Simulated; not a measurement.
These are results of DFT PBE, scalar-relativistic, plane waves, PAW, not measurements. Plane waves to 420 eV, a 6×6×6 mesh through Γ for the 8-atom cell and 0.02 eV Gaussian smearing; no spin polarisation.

Formation energies are uncorrected and count from the elements' standard states at the same level.

Problem. Give a relaxed trial structure of a cubic semiconductor that holds In and 2 more elements, with a gap near 1.9 eV, a formation energy near −0.55 eV/atom and a density near 5.32 g/cm³, in a cell of 8 atoms. Its symmetry should be Pm-3m (No. 221).

Solution. Al3InN4, space group Pm-3m (No. 221). Al is surrounded by 6 N at 2.14 Å; around In lie 6 N at 2.14 Å; N on a site of symmetry 4/mmm is surrounded by 2 In at 2.14 Å and 4 Al at 2.14 Å; N on a site of symmetry m-3m is surrounded by 6 Al at 2.14 Å.

Space group Pm-3m (No. 221). a = 4.285 Å, b = 4.285 Å, c = 4.285 Å, α = 90.00°, β = 90.00°, γ = 90.00°
| atom | site | symmetry | x | y | z |
| --- | --- | --- | --- | --- | --- |
| Al | 3c | 4/mm.m | 0.5000 | 0.5000 | 0.0000 |
| In | 1a | m-3m | 0.0000 | 0.0000 | 0.0000 |
| N | 3d | 4/mm.m | 0.0000 | 0.0000 | 0.5000 |
| N | 1b | m-3m | 0.5000 | 0.5000 | 0.5000 |

The volume per atom is 9.83 Å³ and the density is 5.32 g/cm³. The formation energy is −0.554 eV/atom and the gap on the 6×6×6 mesh of the 8-atom cell is 1.88 eV.

The structure comes from a generated guess, relaxed at this level; another structure or a mixture of phases may lie lower. The answer needn't be unique; the calculation gave this one.

Kohn–Sham gaps at this level usually fall short of measured ones. A structure relaxed within its symmetry needn't be a true minimum. Another cell of Al3InN4 relaxed alike, in P4/mmm, lies 71 meV/atom lower, so this cell isn't the stable form at this level.

Wall times with 8 atoms in the input, where recorded: PBE single point (2 runs), 3.6 to 9.3 s each; PBE cell relaxation (3 runs), 7.2 to 30 s each. They ran on one thread of Intel Xeon Platinum 8259CL (Skylake/Cascade Lake). Launch command: `dft run input.yaml --threads 1 --pin off --max-ram 2560MiB --backend cpu --events-out ev --progress --plain --runs-dir out`. The times give a sense of scale, and aren't a controlled comparison. The hosts were shared, and the program was a development build.
